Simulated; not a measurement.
Computed with DFT PBE, scalar-relativistic, plane waves, PAW. All cells share a 420 eV cutoff and Γ-centred k meshes spaced about 0.3 Å⁻¹ or finer (0.25 for metals, 2π included). No spin polarisation.

Relaxed structures of RbZr₂Si₃, with energies over the first row. Coordination counts Si atoms around Rb and Zr (those within 1.25 times the shortest such distance or 1.15 times the sum of covalent radii; a plus sign parts nearer from farther groups; a slash parts the counts of unlike sites).

```csv
#,form,sites,V (Å³/atom),coordination,ΔE (meV/atom)
1,Cm,"Rb 2a; Zr 2a, 2a; Si 2a, 2a, 2a",26.1,"Rb 6, Zr 6/8",0
2,Pmm2,"Rb 1b; Zr 1a, 1c; Si 1d, 1d, 1b",24.6,"Rb 3, Zr 6/8+2",18
3,P6/mmm,Rb 1a; Zr 2c; Si 3g,23.2,"Rb 12, Zr 6",36
4,Amm2,"Rb 2a; Zr 2a, 2b; Si 2b, 2a, 2b",24.8,"Rb 4+2, Zr 6/6+2",78
```

A further structure, relaxed alike:

```cif
data_structure
_symmetry_space_group_name_H-M 'P 1'
_symmetry_Int_Tables_number 1
_cell_length_a 3.7736
_cell_length_b 3.7736
_cell_length_c 10.7552
_cell_angle_alpha 90.000
_cell_angle_beta 90.000
_cell_angle_gamma 90.000
_cell_volume 153.15
loop_
_atom_site_label
_atom_site_type_symbol
_atom_site_fract_x
_atom_site_fract_y
_atom_site_fract_z
_atom_site_occupancy
Rb1 Rb 0.50000 0.50000 0.18610 1
Zr1 Zr 0.00000 0.00000 0.84639 1
Zr2 Zr 0.50000 0.50000 0.59356 1
Si1 Si 0.00000 0.00000 0.61013 1
Si2 Si 0.00000 0.00000 0.40162 1
Si3 Si 0.50000 0.50000 0.86220 1
```

Question: Place it among the others.

Answer: It is the highest, 106 meV/atom above row 1, with space group P4mm (No. 99) and 25.5 Å³/atom. Counting Si atoms around Rb and Zr, this cell has Rb 5, Zr 5 and row 1 has Rb 6, Zr 6/8. This cell holds Si–Si pairs (shortest 2.24 Å); row 1 holds Si–Si chains (shortest 2.38 Å). Around Rb lie 5 Si at 3.48–3.53 Å and 4 Rb at 3.77 Å; around Zr on its first site lie 5 Si at 2.54–2.67 Å; Zr on its second site is surrounded by 4 Si at 2.67 Å and 1 Si at 2.89 Å; Si on its first site has 1 Si at 2.24 Å and 5 Zr at 2.54–2.67 Å; 2 more sites not described.

For metals, differences of a few meV/atom aren't resolved. A magnetic state wasn't ruled out in cells without spin, among them Cm. Trial moments fell under 0.15 μB along the way in Pmm2, P6/mmm, Amm2 and P4mm; another start might hold them. With atoms moved at random, row 3 ended within 5 meV/atom of its own energy, in a cell of lower symmetry. With atoms moved at random, row 1 came back. Row 2, row 4 and the further cell had no clear such test and can be saddle points.

Wall times, where recorded: PBE single point (5 runs, 6 atoms), 11 to 46 s each on one thread; PBE cell relaxation (5 runs, 6 atoms), 45 s to 7.6 min each on one thread; PBE phonon run, 25 min on 3 threads. They ran on Arm Neoverse V1. Launch command of the longest: `dft run input.yaml --threads 3 --pin off --max-ram 7680MiB --backend cpu --events-out ev --progress --plain --runs-dir out`. Each time covers all that its run computed. The hosts were shared with other jobs. The program was a development build.
